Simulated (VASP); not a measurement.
# Sc (an interface model) in VASP: notebook

The runs below take Sc (an interface model) through relaxation of cell and atoms, single point, with PBE.

Program: VASP 6.6.1. These are calculated values, not measurements. Logs are shortened: lines on timing, memory, paths and dates and some standing lists are left out, and cuts for length are marked.

**1. Starting point**

The cell holds a interface, 12 atoms: a = 3.319 Å, b = 3.319 Å, c = 30.993 Å, α = 90.00°, β = 90.00°, γ = 120.00°.

The cell was built by a generator and needn't be a form met in nature.

**2. Relaxation of cell and atoms, PBE**

File INCAR:

```
  PREC = Accurate
  ENCUT = 520
  EDIFF = 1E-7
  ISMEAR = 1
  SIGMA = 0.1
  LREAL = False
  LASPH = True
  NELM = 120
  ALGO = Normal
  ISIF = 3
  LWAVE = False
  LCHARG = False
  GGA = PE
  IBRION = 2
  NSW = 90
  EDIFFG = -0.01
  LATTICE_CONSTRAINTS = .FALSE. .FALSE. .TRUE.
  KPAR = 4
```

File KPOINTS:

```
Automatic mesh
0
Gamma
  16 16 3
```

File POSCAR:

```
Sc
1.0
    3.3185146300      0.0000000000      0.0000000000
   -1.6592573100      2.8739180000      0.0000000000
    0.0000000000      0.0000000000     30.9930999300
Sc
12
Direct
    0.0000000000      0.0000000000      0.0000000000
    0.3333330000      0.6666670000      0.0833333300
    0.0000000000      0.0000000000      0.1666666700
    0.3333330000      0.6666670000      0.2500000000
    0.0000000000      0.0000000000      0.3333333300
    0.3333330000      0.6666670000      0.4166666700
    0.6666670000      0.3333330000      0.5000000000
    0.3333330000      0.6666670000      0.5833333300
    0.6666670000      0.3333330000      0.6666666700
    0.3333330000      0.6666670000      0.7500000000
    0.6666670000      0.3333330000      0.8333333300
    0.3333330000      0.6666670000      0.9166666700
```

Potentials or basis: VASP PAW PBE potentials, release 64 (Sc_sv).

Command:

```console
$ cat potpaw_PBE.64/Sc_sv/POTCAR > POTCAR
$ mpirun -np 4 vasp_std > vasp.out
```

OUTCAR:

```text
PREC = Accurate
   ENCUT = 520
   EDIFF = 1E-7
   ISMEAR = 1
   LREAL = False
   LASPH = True
   NELM = 120
   ISIF = 3
   GGA = PE
   IBRION = 2
   NSW = 90
   EDIFFG = -0.01

 ion  position               nearest neighbor table
   1  0.000  0.000  0.000-   2 3.22  12 3.22   2 3.22  12 3.22   2 3.22  12 3.22
   2  0.333  0.667  0.083-   1 3.22   3 3.22   1 3.22   1 3.22   3 3.22   3 3.22
   3  0.000  0.000  0.167-   4 3.22   2 3.22   4 3.22   4 3.22   2 3.22   2 3.22
   4  0.333  0.667  0.250-   3 3.22   5 3.22   3 3.22   5 3.22   3 3.22   5 3.22
   5  0.000  0.000  0.333-   4 3.22   6 3.22   4 3.22   4 3.22   6 3.22   6 3.22
   6  0.333  0.667  0.417-   7 3.22   7 3.22   5 3.22   5 3.22   5 3.22   7 3.22
   7  0.667  0.333  0.500-   6 3.22   8 3.22   6 3.22   8 3.22   6 3.22   8 3.22
   8  0.333  0.667  0.583-   7 3.22   7 3.22   9 3.22   9 3.22   7 3.22   9 3.22
   9  0.667  0.333  0.667-  10 3.22  10 3.22   8 3.22   8 3.22  10 3.22   8 3.22
  10  0.333  0.667  0.750-   9 3.22  11 3.22   9 3.22  11 3.22   9 3.22  11 3.22
  11  0.667  0.333  0.833-  10 3.22  10 3.22  12 3.22  12 3.22  10 3.22  12 3.22
  12  0.333  0.667  0.917-   1 3.22  11 3.22  11 3.22   1 3.22   1 3.22  11 3.22

  LATTYP: Found a hexagonal cell.
 ALAT       =     3.3185146300
 C/A-ratio  =     9.3394495386

  Lattice vectors:

 A1 = (   3.3185146300,   0.0000000000,   0.0000000000)
 A2 = (  -1.6592573100,   2.8739180000,   0.0000000000)
 A3 = (   0.0000000000,   0.0000000000,  30.9930999300)

Analysis of symmetry for initial positions (statically):
=====================================================================
 Subroutine PRICEL returns:
 Original cell was already a primitive cell.

 Routine SETGRP: Setting up the symmetry group for a
 hexagonal supercell.

 Subroutine GETGRP returns: Found 24 space group operations
 (whereof  6 operations were pure point group operations)
 out of a pool of 24 trial point group operations.

The static configuration has the point symmetry C_3v.
 The point group associated with its full space group is D_6h.

Analysis of symmetry for dynamics (positions and initial velocities):
=====================================================================
 Subroutine PRICEL returns:
 Original cell was already a primitive cell.

 Routine SETGRP: Setting up the symmetry group for a
 hexagonal supercell.

 Subroutine GETGRP returns: Found 24 space group operations
 (whereof  6 operations were pure point group operations)
 out of a pool of 24 trial point group operations.

The dynamic configuration has the point symmetry C_3v.
 The point group associated with its full space group is D_6h.

 Subroutine INISYM returns: Found 24 space group operations
 (whereof  6 operations are pure point group operations),
 and found     1 'primitive' translations

----------------------------------------------------------------------------------------

                                     Primitive cell

  volume of cell :     295.5855

  direct lattice vectors                    reciprocal lattice vectors
     3.318514630  0.000000000  0.000000000     0.301339639  0.173978519  0.000000000
    -1.659257310  2.873918000  0.000000000     0.000000000  0.347957040  0.000000000
     0.000000000  0.000000000 30.993099930     0.000000000  0.000000000  0.032265246

  length of vectors
     3.318514630  3.318514651 30.993099930     0.347957042  0.347957040  0.032265246

  position of ions in fractional coordinates (direct lattice)
     0.000000000  0.000000000  0.000000000
     0.333333000  0.666667000  0.083333330
     0.000000000  0.000000000  0.166666670
     0.333333000  0.666667000  0.250000000
     0.000000000  0.000000000  0.333333330
     0.333333000  0.666667000  0.416666670
     0.666667000  0.333333000  0.500000000
     0.333333000  0.666667000  0.583333330
     0.666667000  0.333333000  0.666666670
     0.333333000  0.666667000  0.750000000
     0.666667000  0.333333000  0.833333330
     0.333333000  0.666667000  0.916666670

  ion indices of the primitive-cell ions
   primitive index   ion index
                 1           1
                 2           2
                 3           3
                 4           4
                 5           5
                 6           6
                 7           7
                 8           8
                 9           9
                10          10
                11          11
                12          12

----------------------------------------------------------------------------------------

 KPOINTS: Automatic mesh

Automatic generation of k-mesh.
 Grid dimensions read from file:
 generate k-points for:   16   16    3

 Generating k-lattice:

  Cartesian coordinates                     Fractional coordinates (reciprocal lattice)
     0.018833727  0.010873657  0.000000000     0.062500000  0.000000000  0.000000000
     0.000000000  0.021747315  0.000000000     0.000000000  0.062500000  0.000000000
     0.000000000  0.000000000  0.010755082     0.000000000  0.000000000  0.333333333

  Length of vectors
     0.021747315  0.021747315  0.010755082

  Shift w.r.t. Gamma in fractional coordinates (k-lattice)
     0.000000000  0.000000000  0.000000000

 Subroutine IBZKPT returns following result:
 ===========================================

 Found     60 irreducible k-points:

 Following reciprocal coordinates:
            Coordinates               Weight
  0.000000  0.000000  0.000000      1.000000
  0.062500  0.000000  0.000000      6.000000
  0.125000  0.000000  0.000000      6.000000
  0.187500  0.000000  0.000000      6.000000
  0.250000  0.000000  0.000000      6.000000
  0.312500  0.000000  0.000000      6.000000
[... 16 lines left out ...]
  0.187500  0.187500  0.000000      6.000000
  0.250000  0.187500  0.000000     12.000000
 [... further k-points ...]
   k-points           NKPTS =     60   k-points in BZ     NKDIM =     60   number of bands    NBANDS=     79
   number of dos      NEDOS =    301   number of ions     NIONS =     12
   total plane-waves  NPLWV = 188160
   dimension x,y,z NGX =    28 NGY =   28 NGZ =  240
   dimension x,y,z NGXF=    56 NGYF=   56 NGZF=  480
   ions per type =              12
   NGX,Y,Z   is equivalent  to a cutoff of  14.03, 14.03, 12.87 a.u.
   NGXF,Y,Z  is equivalent  to a cutoff of  28.05, 28.05, 25.75 a.u.
 SYSTEM =  unknown system
   PREC   = accura    normal or accurate (medium, high low for compatibility)
   ISTART =      0    job   : 0-new  1-cont  2-samecut
   ICHARG =      2    charge: 1-file 2-atom 10-const
   ISPIN  =      1    spin polarized calculation?
   LNONCOLLINEAR =      F non collinear calculations
   LSORBIT =      F    spin-orbit coupling
   LASPH  =      T    aspherical Exc in radial PAW
   ENCUT  =  520.0 eV  38.22 Ry    6.18 a.u.   6.17  6.17 57.63*2*pi/ulx,y,z
   NELM   =    120;   NELMIN=  2; NELMDL= -5     # of ELM steps
   EDIFF  = 0.1E-06   stopping-criterion for ELM
   LREAL  =      F    real-space projection
   EDIFFG = -.1E-01   stopping-criterion for IOM
   NSW    =     90    number of steps for IOM
   IBRION =      2    ionic relax: 0-MD 1-quasi-New 2-CG
   NFREE  =      1    steps in history (QN), initial steepest desc. (CG)
   ISIF   =      3    stress and relaxation
   ISYM   =      2    0-nonsym 1-usesym 2-fastsym
   POTIM  = 0.5000    time-step for ionic-motion
   TEBEG  =    0.0;   TEEND  =   0.0 temperature during run
   PSTRESS=    0.0 pullay stress
   NELECT =     132.0000    total number of electrons
   NUPDOWN=      -1.0000    fix difference up-down
   EMIN   =  10.00;   EMAX   =-10.00  energy-range for DOS
   EFERMI =   0.00;   METHOD = LEGACY
   ISMEAR =     1;   SIGMA  =   0.10  broadening in eV -4-tet -1-fermi 0-gaus
   EFERMI_NEDOS =   21; number of points for ismear=-14 and -15
   IALGO  =     38    algorithm
   IMIX   =      4    mixing-type and parameters
     AMIX     =   0.40;   BMIX     =  1.00
     AMIX_MAG =   1.60;   BMIX_MAG =  1.00
  volume/ion in A,a.u.               =      24.63       166.23
  Fermi-wavevector in a.u.,A,eV,Ry     =   1.251330  2.364670 21.304358  1.565826
  Thomas-Fermi vector in A             =   2.385282
   LORBIT       =      0    0 simple, 1 ext, 2 COOP (PROOUT), +10 PAW based schemes
   GGA     = PE    functional components
   LHFCALC =     F    Hartree Fock is set to
   AEXX    =    0.0000 exact exchange contribution
   IVDW    =     0    specifies the selected vdW correction
   LEPSILON=     F    determine dielectric tensor
   LRPA    =     F    only Hartree local field effects (RPA)
 conjugate gradient relaxation of ions
 non-spin polarized calculation
 Methfessel and Paxton  Order N= 1 SIGMA  =   0.10
  energy-cutoff  :      520.00
  volume of cell :      295.59
 maximum number of plane-waves:      8004
 NGX is ok and might be reduce to    28
   NGX = 13   NGY = 13   NGZ =115

--------------------------------------- Ionic step        1  -------------------------------------------

 number of electron     131.9999978 magnetization

 Free energy of the ion-electron system (eV)
  ---------------------------------------------------
  ext. energy  EPLUGINS =         0.00000000
  ---------------------------------------------------
  free energy    TOTEN  =       -74.88814960 eV

  energy without entropy =      -74.88662082  energy(sigma->0) =      -74.88764001

------------------------ aborting loop because EDIFF is reached ----------------------------------------

  FORCE on cell =-STRESS in cart. coord.  units (eV):
  Direction    XX          YY          ZZ          XY          YZ          ZX
  --------------------------------------------------------------------------------------
  -------------------------------------------------------------------------------------
  Total       -0.2951361     -0.2951361      0.4826334     -0.0000000     -0.0000000     -0.0000000
  in kB       -1.5997414     -1.5997414      2.6160425     -0.0000000     -0.0000000     -0.0000000
  external PRESSURE =      -0.1944801 kB  Pullay stress =       0.0000000 kB
[... 119 lines left out ...]
  FREE ENERGIE OF THE ION-ELECTRON SYSTEM (eV)
  ---------------------------------------------------
  free  energy   TOTEN  =       -74.8914076269 eV

  energy  without entropy=      -74.8901931844  energy(sigma->0) =      -74.89100281

[... ionic steps 4 to 7 ...]

--------------------------------------- Ionic step        8  -------------------------------------------

 number of electron     131.9999989 magnetization

------------------------ aborting loop because EDIFF is reached ----------------------------------------

  FORCE on cell =-STRESS in cart. coord.  units (eV):
  Direction    XX          YY          ZZ          XY          YZ          ZX
  --------------------------------------------------------------------------------------
  -------------------------------------------------------------------------------------
  Total       -0.4178116     -0.4178116      0.0040488     -0.0000000      0.0000000      0.0000000
  in kB       -2.2589711     -2.2589712      0.0218906     -0.0000000      0.0000000      0.0000000
  external PRESSURE =      -1.4986839 kB  Pullay stress =       0.0000000 kB
[... 77 lines left out ...]
  energy  without entropy=      -74.8913317144  energy(sigma->0) =      -74.89245729

--------------------------------------- Ionic step       10  -------------------------------------------

 number of electron     131.9999990 magnetization

 Free energy of the ion-electron system (eV)
  ---------------------------------------------------
  ext. energy  EPLUGINS =         0.00000000
  ---------------------------------------------------
  free energy    TOTEN  =       -74.89311035 eV

  energy without entropy =      -74.89151040  energy(sigma->0) =      -74.89257703

 E-fermi :   3.6796     XC(G=0):  -9.8683

 val. band max:        3.6786377494   @ k =   0.2500   0.1875   0.3333
 cond. band min:       3.6799521812   @ k =   0.3125   0.1250   0.3333
 fundamental gap:      0.0013144318
 Fermi energy:         3.6795725732

 k-point     1 :       0.0000    0.0000    0.0000
  band No.  band energies     occupation
      1     -45.7789      2.00000
      2     -45.7788      2.00000
      3     -45.7351      2.00000
      4     -45.7324      2.00000
      5     -45.7259      2.00000
      6     -45.7177      2.00000
[... 1933 lines left out ...]
     77       4.6678     -0.00000
     78       4.6903     -0.00000

 [... further k-points ...]

 [bands above 78 left out]

------------------------ aborting loop because EDIFF is reached ----------------------------------------

  FORCE on cell =-STRESS in cart. coord.  units (eV):
  Direction    XX          YY          ZZ          XY          YZ          ZX
  --------------------------------------------------------------------------------------
  -------------------------------------------------------------------------------------
  Total       -0.4223409     -0.4223409     -0.0161721     -0.0000000      0.0000000      0.0000000
  in kB       -2.2831533     -2.2831534     -0.0874254     -0.0000000      0.0000000      0.0000000
  external PRESSURE =      -1.5512441 kB  Pullay stress =       0.0000000 kB
[... 27 lines left out ...]
  FREE ENERGIE OF THE ION-ELECTRON SYSTEM (eV)
  ---------------------------------------------------
  free  energy   TOTEN  =       -74.8931103450 eV

  energy  without entropy=      -74.8915104031  energy(sigma->0) =      -74.89257703

 reached required accuracy - stopping structural energy minimisation
```

It took 1.6 h on 4 MPI ranks of AMD EPYC 7R13 (Zen 3), shared host; peak memory 1.1 GiB.

What came out:

```yaml
Free_energy: -74.8931 eV
Relaxed_volume: 24.70 Å³/atom
Relaxed_cell: a = 3.319 Å, b = 3.319 Å, c = 31.076 Å, α = 90.00°, β = 90.00°, γ = 120.00°
Space_group_after_relaxing_to_0.05_Å: P6_3/mmc (No. 194)
Energy_gained_by_relaxing: 0.4 meV/atom
Ionic_steps: 10
Pressure_after_relaxing: -0.2 GPa
Band_gap_on_the_k_mesh: none (metal or under the smearing width)
```

Step by step:
| step | energy change (eV) | largest force (eV/Å) | pressure (GPa) | volume (Å³) |
| --- | --- | --- | --- | --- |
| 1 | 0.0000 | 0.0954 | -0.02 | 295.59 |
| 2 | -0.0023 | 0.0717 | -0.12 | 296.16 |
| 3 | -0.0033 | 0.0499 | -0.22 | 296.71 |
| 4 | -0.0034 | 0.0420 | -0.25 | 296.91 |
| 5 | -0.0042 | 0.0223 | -0.19 | 296.58 |
| 6 | -0.0044 | 0.0263 | -0.14 | 296.26 |
| 7 | -0.0046 | 0.0205 | -0.14 | 296.29 |
| 8 | -0.0049 | 0.0100 | -0.15 | 296.33 |
| 9 | -0.0049 | 0.0104 | -0.16 | 296.42 |
| 10 | -0.0050 | 0.0015 | -0.16 | 296.37 |

Final structure:
```
CELL_PARAMETERS angstrom
3.31851 0.00000 0.00000
-1.65926 2.87392 0.00000
0.00000 0.00000 31.07567
ATOMIC_POSITIONS crystal
Sc 0.00000 0.00000 0.00078
Sc 0.33333 0.66667 0.08350
Sc 0.00000 0.00000 0.16667
Sc 0.33333 0.66667 0.24984
Sc 0.00000 0.00000 0.33255
Sc 0.33333 0.66667 0.41667
Sc 0.66667 0.33333 0.50078
Sc 0.33333 0.66667 0.58350
Sc 0.66667 0.33333 0.66667
Sc 0.33333 0.66667 0.74984
Sc 0.66667 0.33333 0.83255
Sc 0.33333 0.66667 0.91667
```

**3. Single point, PBE**

This run uses another cell than the first one, of 24.70 Å³/atom, 1.003 times its volume.

File INCAR:

```
  PREC = Accurate
  ENCUT = 520
  EDIFF = 1E-7
  ISMEAR = 1
  SIGMA = 0.1
  LREAL = False
  LASPH = True
  NELM = 100
  ALGO = Normal
  ISIF = 2
  LWAVE = False
  LCHARG = False
  GGA = PE
  NBANDS = 78
  KPAR = 4
```

KPOINTS is that of step 2.

File POSCAR:

```
Sc                                      
1.0
    3.3185146300      0.0000000000      0.0000000000
   -1.6592573100      2.8739180000      0.0000000000
    0.0000000000      0.0000000000     31.0756708617
  Sc            
    12
Direct
     0.0000000000000000    0.0000000000000000    0.0007835315727895
     0.3333330000000032    0.6666669999999968    0.0834982970673400
     0.0000000000000000    0.0000000000000000    0.1666666699999979
     0.3333330000000032    0.6666669999999968    0.2498350329326621
     0.0000000000000000    0.0000000000000000    0.3325497984272126
     0.3333330000000032    0.6666669999999968    0.4166666699999979
     0.6666669999999968    0.3333330000000032    0.5007835315727893
     0.3333330000000032    0.6666669999999968    0.5834982970673398
     0.6666669999999968    0.3333330000000032    0.6666666699999979
     0.3333330000000032    0.6666669999999968    0.7498350329326623
     0.6666669999999968    0.3333330000000032    0.8325497984272128
     0.3333330000000032    0.6666669999999968    0.9166666699999979
```

Potentials or basis: VASP PAW PBE potentials, release 64 (Sc_sv).

Command:

```console
$ cat potpaw_PBE.64/Sc_sv/POTCAR > POTCAR
$ mpirun -np 4 vasp_std > vasp.out
```

It took 13 min on 4 MPI ranks of AMD EPYC 7R13 (Zen 3), shared host; peak memory 1 GiB.

It converged, with:

```yaml
Free_energy: -74.8934 eV
Pressure: -0.2 GPa
Band_gap_on_the_k_mesh: none (metal or under the smearing width)
```

Stress tensor (GPa, compression positive):
```
-0.23  0.00  0.00
 0.00 -0.23  0.00
 0.00  0.00 -0.01
```

Levels at points of the mesh, in eV from the Fermi level:
| k point | band 62 | band 63 | band 64 | band 65 | band 66 | band 67 | band 68 | band 69 | band 70 | band 71 |
| --- | --- | --- | --- | --- | --- | --- | --- | --- | --- | --- |
| (0.00, 0.00, 0.00) | 0.54 | 0.57 | 0.63 | 0.65 | 0.95 | 0.96 | 1.34 | 1.40 | 1.42 | 1.43 |
| (0.50, 0.00, 0.00) | -0.56 | -0.47 | -0.38 | -0.34 | -0.26 | -0.23 | -0.13 | -0.12 | 0.00 | 0.02 |
